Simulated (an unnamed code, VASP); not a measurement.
## BAs in VASP and in the unnamed code

Contents of INCAR:

```
SYSTEM = BAs
ALGO = Normal ; DIPOL = 0.5 0.5 0.500
EDIFF = 1E-7 ; ENCUT = 520
GGA = PE ; IDIPOL = 3
ISIF = 2 ; ISMEAR = 0
IVDW = 12 ; LASPH = .True.
LCHARG = .False. ; LDIPOL = .True.
LREAL = .False. ; LWAVE = .False.
NBANDS = 11 ; NELM = 100
PREC = Accurate ; SIGMA = 0.1
```

Contents of KPOINTS:

```
k-points
0
Gamma
  6 6 1
  0 0 0
```

File POSCAR:

```
BAs
1.0
    3.4450242379      0.0000000000      0.0000000000
   -1.7225121190      2.9834785067      0.0000000000
    0.0000000000      0.0000000000     28.0000000000
B As
1 1
Direct
    0.3333333333      0.6666666667      0.5072500000
    0.6666666667      0.3333333333      0.4927500000
```

Input for the unnamed code:

```yaml
crystal:
  lattice:
    - [3.4450242379, 0.0, 0.0]
    - [-1.722512119, 2.9834785067, 0.0]
    - [0.0, 0.0, 28.0]
  atoms:
    - { symbol: B, position: [0.3333333333, 0.6666666667, 0.50725] }
    - { symbol: As, position: [0.6666666667, 0.3333333333, 0.49275] }
  periodic: [true, true, false]
basis:
  ecutwfc: 420
kpoints:
  mp_grid: { grid: [6, 6, 1] }
hamiltonian:
  xc: pbe
  dispersion: d3bj
scf:
  occupations: { method: gaussian, width: 0.1 }
output:
  forces: true
  stress: true
  eigenvalues: true
```

The cell was built by a generator and needn't be a form met in nature.

Alike in both runs: task single point; functional PBE; dispersion D3(BJ); k mesh 6 × 6 × 1; occupations gaussian, width 0.1 eV; no spin polarisation.

```csv
,VASP,unnamed code
version,VASP 6.6.1,unnamed code
potentials or method,"VASP PAW PBE potentials, release 64 (B, As)","scalar-relativistic, plane waves, PAW"
plane-wave cutoff (eV),520,420
valence electrons in the cell,8,18
```

The unnamed code gave:

- gap on the k mesh at the Fermi level (eV): 0.99
- least direct gap on the mesh (eV): 0.99
- rms of the force components (eV/Å): 0.492

Which values does VASP return?

gap on the k mesh at the Fermi level (eV): 0.99; least direct gap on the mesh (eV): 0.99; rms of the force components (eV/Å): 0.480.

Atom by atom the forces differ by 0.012 eV/Å (rms over components). The two sets of potentials don't hold the same shells in valence.

Time and hardware:

- unnamed code: 2.4 s of wall time on 1 thread of an Arm Neoverse V2, started by `dft run input.yaml --threads 1 --pin off --max-ram 3072MiB --backend cpu --events-out ev --progress --plain --runs-dir out`.

Each run was timed once on a shared host, so it is rough. A run may also have computed things that aren't shown. The unnamed code was a development build.
